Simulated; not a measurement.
## AsW2N: clamped-ion elastic tensor

All numbers below come from an electronic-structure code, DFT LDA, scalar-relativistic, plane waves, PAW. Plane waves to 420 eV; Γ-centred k mesh 15×15×15; Fermi-Dirac smearing of 0.15 eV. No spin polarisation.

The cell, relaxed at this level:
```xyz
4
Lattice="1.6251 0.9382 5.7794 -1.6251 0.9382 5.7794 0.0000 -1.8765 5.7794" Properties=species:S:1:pos:R:3 pbc="T T T"
As    0.0000    0.0000    0.0000
W     0.0000    0.0000    3.8519
W     0.0000    0.0000   13.4863
N     0.0000    0.0000    8.6691
```

This structure is a trial: an element of a database structure was replaced and the cell relaxed, so another structure or a mixture of phases may lie lower. In a metal, frequencies and elastic constants depend on the k mesh and the smearing, soft modes and shear constants most. Spin–orbit coupling is left out, which can shift energies with elements as heavy as these.

Give the clamped-ion elastic constants (GPa, Voigt order xx yy zz yz xz xy, on the axes of the cell above).

Answers

C11 = 324.3, C12 = 246.3, C13 = 248.5, C14 = 21.6, C22 = 324.3, C23 = 248.5, C24 = -21.6, C33 = 377.4, C44 = 63.1, C55 = 63.1, C56 = 21.6, C66 = 39.0 GPa; the others vanish.

Run time: the LDA elastic-constant run behind this (4 atoms in its input) took 5.1 min (wall time) on one thread (processor not recorded). The program was a development build.
